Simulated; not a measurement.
Computed with an electronic-structure code, DFT PBE, scalar-relativistic, plane waves, PAW. All cells share a 420 eV cutoff and Γ-centred k meshes spaced about 0.3 Å⁻¹ or finer (0.25 for metals, 2π included). No spin polarisation.

All energies are static (0 K, no zero-point motion).

Two forms of Ga₃BAs₄ were relaxed alike.

1.

```yaml
crystal:
  lattice:
    - [3.87068, 0.00000, 0.00000]
    - [0.00000, 3.87068, 0.00000]
    - [0.00000, 0.00000, 11.21727]
  atoms:
    - { symbol: Ga, position: [0.00000, 0.00000, 0.50000] }
    - { symbol: Ga, position: [0.50000, 0.50000, 0.23439] }
    - { symbol: Ga, position: [0.50000, 0.50000, 0.76561] }
    - { symbol: B, position: [0.00000, 0.00000, 0.00000] }
    - { symbol: As, position: [0.50000, 0.00000, 0.89989] }
    - { symbol: As, position: [0.00000, 0.50000, 0.10011] }
    - { symbol: As, position: [0.00000, 0.50000, 0.63302] }
    - { symbol: As, position: [0.50000, 0.00000, 0.36698] }
```

2.

```yaml
crystal:
  lattice:
    - [3.87155, 0.00000, 0.00000]
    - [0.00000, 3.87155, 0.00000]
    - [0.00000, 0.00000, 22.39018]
  atoms:
    - { symbol: Ga, position: [0.00000, 0.50000, 0.83280] }
    - { symbol: Ga, position: [0.50000, 0.00000, 0.69984] }
    - { symbol: Ga, position: [0.00000, 0.50000, 0.30016] }
    - { symbol: Ga, position: [0.50000, 0.00000, 0.43338] }
    - { symbol: Ga, position: [0.00000, 0.50000, 0.56662] }
    - { symbol: Ga, position: [0.50000, 0.00000, 0.16720] }
    - { symbol: B, position: [0.00000, 0.50000, 0.04993] }
    - { symbol: B, position: [0.50000, 0.00000, 0.95007] }
    - { symbol: As, position: [0.00000, 0.00000, 0.00000] }
    - { symbol: As, position: [0.50000, 0.50000, 0.90018] }
    - { symbol: As, position: [0.50000, 0.50000, 0.09982] }
    - { symbol: As, position: [0.00000, 0.00000, 0.76650] }
    - { symbol: As, position: [0.50000, 0.50000, 0.63326] }
    - { symbol: As, position: [0.50000, 0.50000, 0.36674] }
    - { symbol: As, position: [0.00000, 0.00000, 0.50000] }
    - { symbol: As, position: [0.00000, 0.00000, 0.23350] }
```

Task: Which form is favoured at zero pressure, and by what margin per atom?

Result: Cell 2 is lower, by 9 meV/atom. Cell 1 has Ga and B ordered on zinc blende sites, space group P-4m2 (No. 115), 21.0 Å³/atom and a gap of 0.36 eV on its mesh; cell 2 has Ga and B ordered on zinc blende sites, space group P-4m2 (No. 115), 21.0 Å³/atom and a gap of 0.16 eV. Counting As atoms around B and Ga (those within 1.25 times the shortest such distance or 1.15 times the sum of covalent radii, 1.27 where that leaves under three), cell 1 and cell 2 both have Ga 4, B 4. Both come from trial cells of a structure search, whose lowest cell (Pmn2_1, 20.8 Å³/atom) lies 58 meV/atom below the lower of the two.

Kohn–Sham gaps at this level usually fall short of measured ones. Small gaps are read on the mesh alone, and bands can cross between its points. Cells relaxed within their symmetry can be saddle points. Some candidate types were left out of the draw beforehand, so a known form may be missing.

Cost: 3 of the runs behind this (PBE cell relaxation; inputs of 8 to 16 atoms) took 2.5 to 13 min of wall time each, on one thread of Intel Xeon 6975P-C (Granite Rapids). Launch command: `dft run input.yaml --threads 1 --pin off --max-ram 2560MiB --backend cpu --events-out ev --progress --plain --runs-dir out`. The hosts were shared, and the program was a development build.
